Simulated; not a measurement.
input.yaml

```yaml
crystal:
  lattice:
    - [3.9708810683, 0.0, 0.0]
    - [-1.9854405342, 3.4388838806, 0.0]
    - [0.0, 0.0, 13.0127666094]
  atoms:
    - { symbol: Ca, position: [0.0, 1.0, 0.0] }
    - { symbol: Ca, position: [0.0, 1.0, 0.5] }
    - { symbol: Ca, position: [0.3333333333, 0.6666666667, 0.25] }
    - { symbol: Ca, position: [0.6666666667, 0.3333333333, 0.75] }
hamiltonian:
  xc: blyp
  pseudopotentials:
    kind: paw
    paw:
      Ca: "pseudopotentials/Ca.paw"
basis:
  ecutwfc: 420
  fft_grid_basis: typed
kpoints:
  mp_grid: { grid: [11, 11, 3], shift: [0, 0, 0] }
magnetization:
  spin_polarized: false
scf:
  occupations: { method: fermi_dirac, width: 0.1 }
  lower_state_search: "off"
output:
  stress: true
```

Terminal output

```
Engine: dft, x86_64-unknown-linux-gnu
Pseudopotentials: kind: paw
Pseudopotential: Ca, paw, valence charge 10, recommended cutoff 420 eV (normal) 
Functional definition: BLYP
  parameter beta = 0.0042
  parameter a = 0.04918
  parameter b = 0.132
  parameter c = 0.2533
  parameter d = 0.349
  exchange = b88_x(beta = beta)
  correlation = lyp_c(a = a, b = b, c = c, d = d)
Crystal: 4 atoms, lattice volume = 177.695 Å³
Basis set: ecut = 420 eV, 3523 PW (Γ), exchange–correlation on 54×54×180 points (8 copies of the dense FFT grid, shifted against one another)
Bands: 24, of which v1, the nominal top of the filled ones, is band 20 counted from 1 (19 counted from 0)
Symmetry: 24 space group operations
Space group: P63/mmc (ITA 194), of the structure as read, at distance tolerance 5.6e-5 Å
k-points: 32 of 363
Non-local potential: Ca, projectors of the file, l = 0: 3, l = 1: 2, l = 2: 2
PAW form: soft (Blöchl's): semilocal exchange-correlation on the pseudo side does not see the compensation charge
PAW frozen core: Ca, regenerated for the run's functional, and the local potential with it (the file was generated under x = pbe(κ = 0.804, μ = 0.2195149727645171), c = pbe(β = 0.06672455060314922))
PAW one-centre angular grid: Ca, 110 points (default); XC on 64 Gauss nodes
Initial density: superposition of atomic densities (neutral atoms: chi_scale 0, normalization atom), corrected by the library's trained network
Initial wavefunctions: pseudopotential atomic-orbital guess
Functional: x = b88, c = lyp
SCF iter   1: F=—  HF=-7290.554518 eV  |F-HF|=—  |Δ(HF+E_count)|=         —  Δρ=3.07e-3  dr2=1.25e-2  ethr=1.77e-3  ⟨swp⟩=9.3  Hψ=8708  notcnv=0
automatic band count: the SCF goes on with 28 bands, as 24 were too few: the levels above may hold too much charge
SCF iter   2: F=—  HF=-7290.557155 eV  |F-HF|=—  |Δ(HF+E_count)|=   2.64e-3  Δρ=1.80e-3  dr2=5.88e-3  ethr=3.13e-5  ⟨swp⟩=2.6  Hψ=1594  notcnv=0
SCF iter   3: F=—  HF=-7290.559005 eV  |F-HF|=—  |Δ(HF+E_count)|=   1.85e-3  Δρ=3.88e-4  dr2=3.90e-4  ethr=1.47e-5  ⟨swp⟩=3.0  Hψ=1627  notcnv=0
SCF iter   4: F=—  HF=-7290.559350 eV  |F-HF|=—  |Δ(HF+E_count)|=   3.45e-4  Δρ=9.81e-5  dr2=2.91e-5  ethr=9.74e-7  ⟨swp⟩=2.2  Hψ=1195  notcnv=0
SCF iter   5: F=—  HF=-7290.559383 eV  |F-HF|=—  |Δ(HF+E_count)|=   3.30e-5  Δρ=3.63e-5  dr2=4.32e-6  ethr=7.28e-8  ⟨swp⟩=2.1  Hψ=1424  notcnv=0
SCF iter   6: F=—  HF=-7290.559385 eV  |F-HF|=—  |Δ(HF+E_count)|=   2.13e-6  Δρ=1.64e-5  dr2=1.03e-6  ethr=1.08e-8  ⟨swp⟩=2.0  Hψ=1075  notcnv=0
SCF iter   7: F=-7290.559386 eV  HF=-7290.559386 eV  |F-HF|=5.81e-8  |Δ(HF+E_count)|=   3.61e-7  Δρ=4.00e-6  dr2=3.36e-8  ethr=2.50e-10  ⟨swp⟩=3.0  Hψ=3411  notcnv=0
SCF 1 converged in 7 iterations: F = -7290.559386 eV  dr2 = 3.36e-8
SCF converged after 7 iterations
Free energy (F): -7290.559386 eV
Harris-Foulkes:  -7290.559386 eV  (|F-HF|=5.81e-8)
Internal energy: -7290.381329 eV  (E = F + TS)
E sigma→0 (E₀):  -7290.470357 eV
Entropy (-TS):   -0.178057 eV (-44.514 meV/atom)
Fermi energy:    5.049142 eV
--- Per-component energies (eV) ---
  E_band       = -704.199637
  E_kinetic    = 1100.808650
  E_local      = -3465.011700  (includes V_loc(G=0)·N_el)
  E_nonlocal   = 258.101958
  E_hartree    = 1163.689550
  E_xc         = -536.060671
  E_vxc        = -666.953354  (∫ρ·V_xc dr)
  E_paw        = -3463.387036  (= ΣΔE_a)
  E_vpaw       = -258.523041  (= ΣTr[D̂ρ^β])
  E_aug_tail   = -0.000023  (compensation charges beyond the density's cutoff)
  E_ewald      = -2348.593130
  E_core_change = 0.071073  (= ΣΔE_core)
  E_smearing   = -0.178057  (= −TS)
  E_closure    = -0.000000  (closes the sum)
  Σ components = -7290.559386   (vs F -7290.559386, Δ=0.00e0)
--- Stress (GPa, compression-positive) ---
       -0.567115       0.000000       0.000000
        0.000000      -0.567115       0.000000
        0.000000       0.000000      -0.588713
  P = ⅓ Tr σ = -0.5743 GPa (-5.743 kbar)
```

The BLYP equation of state behind this (4 atoms in its input) needed 5.1 s of wall time on 2 threads (processor not recorded). The program was a development build.
